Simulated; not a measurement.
Computed with DFT PBE, scalar-relativistic, plane waves, PAW. Settings: cutoff 420 eV, Γ-centred meshes spaced at most about 0.3 Å⁻¹, and about 0.25 Å⁻¹ or finer for metals (2π included), Gaussian smearing. No spin polarisation.

All energies are static (0 K, no zero-point motion).

Compare these two cells of Ta3AlN4, each relaxed at this level.

A.

```yaml
crystal:
  lattice:
    - [-2.18739, 2.18739, 4.34208]
    - [2.18739, -2.18739, 4.34208]
    - [2.18739, 2.18739, -4.34208]
  atoms:
    - { symbol: Ta, position: [0.75000, 0.25000, 0.50000] }
    - { symbol: Ta, position: [0.50000, 0.50000, 0.00000] }
    - { symbol: Ta, position: [0.25000, 0.75000, 0.50000] }
    - { symbol: Al, position: [0.00000, 0.00000, 0.00000] }
    - { symbol: N, position: [0.00000, 0.50000, 0.50000] }
    - { symbol: N, position: [0.77621, 0.77621, 0.00000] }
    - { symbol: N, position: [0.50000, 0.00000, 0.50000] }
    - { symbol: N, position: [0.22379, 0.22379, 0.00000] }
```

B.

```yaml
crystal:
  lattice:
    - [2.93432, 0.00000, 0.00000]
    - [-1.46716, 2.54120, 0.00000]
    - [0.00000, 0.00000, 11.26375]
  atoms:
    - { symbol: Ta, position: [0.00000, 0.00000, 0.24252] }
    - { symbol: Ta, position: [0.00000, 0.00000, 0.50000] }
    - { symbol: Ta, position: [0.00000, 0.00000, 0.75748] }
    - { symbol: Al, position: [0.00000, 0.00000, 0.00000] }
    - { symbol: N, position: [0.66667, 0.33333, 0.88607] }
    - { symbol: N, position: [0.66667, 0.33333, 0.11393] }
    - { symbol: N, position: [0.66667, 0.33333, 0.37138] }
    - { symbol: N, position: [0.66667, 0.33333, 0.62862] }
```

Question: Which is lower in energy, and by how much?

Answer: B is lower, by 171 meV/atom. A has Ta and Al ordered on rock salt sites, space group I4/mmm (No. 139), 10.4 Å³/atom and no gap on its mesh; B has Ta and Al ordered on tungsten carbide sites, space group P-6m2 (No. 187), 10.5 Å³/atom and no gap. Counting N atoms around Al and Ta (those within 1.25 times the shortest such distance or 1.15 times the sum of covalent radii, 1.27 where that leaves under three; a plus sign parts nearer from farther groups; a slash parts the counts of unlike sites), A has Ta 4+2/6, Al 2+4 and B has Ta 6, Al 6. In A, around Ta on a site of symmetry -4m2 lie 6 N at 2.17–2.20 Å, 4 Al at 3.08 Å and 8 Ta at 3.08–3.09 Å; Al is surrounded by 2 N at 1.94 Å, 4 N at 2.19 Å and 12 Ta at 3.08–3.09 Å; N on a site of symmetry mmm is surrounded by 4 Ta at 2.17–2.19 Å and 2 Al at 2.19 Å; 2 more sites not described. In B, Ta on a site of symmetry 3m is surrounded by 6 N at 2.23 Å, 1 Al at 2.73 Å and 7 Ta at 2.90–2.93 Å; around Al lie 6 N at 2.13 Å and 2 Ta at 2.73 Å; N on its first site is surrounded by 3 Al at 2.13 Å and 3 Ta at 2.23 Å; 2 more sites not described. Both come from invented guesses.

These runs have no spin–orbit coupling, which can matter for Ta. Cells relaxed within their symmetry can be saddle points.
